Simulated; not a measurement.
All numbers below come from DFT PBE, scalar-relativistic, plane waves, PAW. Several structures of SiGe₃C₄ were relaxed, and the powder pattern of one of them was computed from 10° to 70° in 2θ (λ = 1.5406 Å; lines under 1 % are left out).

Cu Kα1 powder pattern (kinematic, no thermal factors).
| 2θ (°) | relative intensity |
| --- | --- |
| 16.77 | 6 |
| 25.27 | 3 |
| 32.18 | 43 |
| 33.31 | 8 |
| 33.92 | 35 |
| 36.51 | 100 |
| 41.36 | 3 |
| 47.46 | 22 |
| 54.52 | 3 |
| 57.38 | 28 |
| 58.10 | 1 |
| 60.23 | 1 |
| 62.39 | 30 |
| 63.69 | 2 |
| 67.33 | 5 |
| 68.36 | 26 |
| 69.95 | 15 |

Question: Which structure gives it?
1.

```cif
data_structure
_symmetry_space_group_name_H-M 'P-4m2'
_symmetry_Int_Tables_number 115
_cell_length_a 3.2177
_cell_length_b 3.2177
_cell_length_c 9.0928
_cell_angle_alpha 90.000
_cell_angle_beta 90.000
_cell_angle_gamma 90.000
_cell_volume 94.14
loop_
_atom_site_label
_atom_site_type_symbol
_atom_site_symmetry_multiplicity
_atom_site_Wyckoff_symbol
_atom_site_fract_x
_atom_site_fract_y
_atom_site_fract_z
_atom_site_occupancy
Si1 Si 1 d 0.00000 0.00000 0.50000 1
Ge1 Ge 1 a 0.00000 0.00000 0.00000 1
Ge2 Ge 2 f 0.50000 0.50000 0.25545 1
C1 C 2 g 0.50000 0.00000 0.38490 1
C2 C 2 g 0.50000 0.00000 0.87237 1
```

2.

```cif
data_structure
_symmetry_space_group_name_H-M 'I-42m'
_symmetry_Int_Tables_number 121
_cell_length_a 4.5501
_cell_length_b 4.5501
_cell_length_c 9.0937
_cell_angle_alpha 90.000
_cell_angle_beta 90.000
_cell_angle_gamma 90.000
_cell_volume 188.27
loop_
_atom_site_label
_atom_site_type_symbol
_atom_site_symmetry_multiplicity
_atom_site_Wyckoff_symbol
_atom_site_fract_x
_atom_site_fract_y
_atom_site_fract_z
_atom_site_occupancy
Si1 Si 2 b 0.50000 0.50000 0.00000 1
Ge1 Ge 4 d 0.00000 0.50000 0.25000 1
Ge2 Ge 2 a 0.00000 0.00000 0.00000 1
C1 C 8 i 0.74072 0.25928 0.12142 1
```

3.

```cif
data_structure
_symmetry_space_group_name_H-M 'P3m1'
_symmetry_Int_Tables_number 156
_cell_length_a 3.2090
_cell_length_b 3.2090
_cell_length_c 10.5627
_cell_angle_alpha 90.000
_cell_angle_beta 90.000
_cell_angle_gamma 120.000
_cell_volume 94.20
loop_
_atom_site_label
_atom_site_type_symbol
_atom_site_symmetry_multiplicity
_atom_site_Wyckoff_symbol
_atom_site_fract_x
_atom_site_fract_y
_atom_site_fract_z
_atom_site_occupancy
Si1 Si 1 a 0.00000 0.00000 0.75342 1
Ge1 Ge 1 c 0.66667 0.33333 0.99865 1
Ge2 Ge 1 c 0.66667 0.33333 0.50608 1
Ge3 Ge 1 a 0.00000 0.00000 0.25217 1
C1 C 1 c 0.66667 0.33333 0.18793 1
C2 C 1 c 0.66667 0.33333 0.69691 1
C3 C 1 a 0.00000 0.00000 0.44155 1
C4 C 1 a 0.00000 0.00000 0.93330 1
```

Answer: 3. Its strongest line, at 2θ = 36.51°, has d = λ/(2 sin θ) = 2.459 Å and is the (1 0 2) reflection of the conventional P3m1 cell with a = 3.209 Å, c = 10.563 Å. The others have their strongest lines at 34.1° (1); 34.1° (2).

The cells needn't be stable.
